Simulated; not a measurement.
Relaxing CaF2

Method: DFT r2SCAN, scalar-relativistic, plane waves, PAW. Cutoff 500 eV, Γ-centred k mesh, Gaussian smearing, no spin polarisation in the final step.

The start puts CaF2 on the ThSi2 structure type (I4_1/amd, No. 141), with Ca in place of Th, F in place of Si, at a guessed volume.

```
Ca F
1.0
    -1.82477    1.82477    6.34467
     1.82477   -1.82477    6.34467
     1.82477    1.82477   -6.34467
Ca F
2 4
Direct
  0.00000 0.00000 0.00000
  0.75000 0.25000 0.50000
  0.41650 0.41650 0.00000
  0.16650 0.66650 0.50000
  0.33350 0.83350 0.50000
  0.58350 0.58350 0.00000
```

Cell and atoms relax at zero pressure; the relaxation can't lower the symmetry of the start.

Formation energies are uncorrected and refer to the elements' standard structures at the same level (F₂ as a molecule).

Task: Describe the relaxed structure.

Result: It keeps I4_1/amd (No. 141), but not the shape of the type it started on. Conventional cell: a = 2.973 Å, c = 20.204 Å. Around Ca lie 8 F at 2.40 Å and 4 Ca at 2.97 Å; around F lie 1 F at 2.31 Å and 4 Ca at 2.40 Å.

```cif
data_structure
_symmetry_space_group_name_H-M 'I4_1/amd:1'
_symmetry_Int_Tables_number 141
_cell_length_a 2.9727
_cell_length_b 2.9727
_cell_length_c 20.2043
_cell_angle_alpha 90.000
_cell_angle_beta 90.000
_cell_angle_gamma 90.000
_cell_volume 178.54
loop_
_atom_site_label
_atom_site_type_symbol
_atom_site_symmetry_multiplicity
_atom_site_Wyckoff_symbol
_atom_site_fract_x
_atom_site_fract_y
_atom_site_fract_z
_atom_site_occupancy
Ca1 Ca 4 a 0.00000 0.00000 0.00000 1
F1 F 8 e 0.00000 0.00000 0.44284 1
```

Task: What are its volume, energy, density and gap?

Result: The volume per atom is 14.9 Å³ and the density is 2.9 g/cm³. The energy over the elements is -3.725 eV/atom and the gap on the 10×10×10 mesh is 5.46 eV.

The final run used a 10×10×10 mesh on its 6-atom cell and 0.02 eV smearing. No dispersion correction is applied, so the spacing between layers, chains or molecules is poorly fixed, and with it the volume and density. A structure relaxed within its symmetry needn't be a true minimum.

Cost: 2 runs of about 10 core-minutes in all, on Arm Neoverse V2 (shared hosts).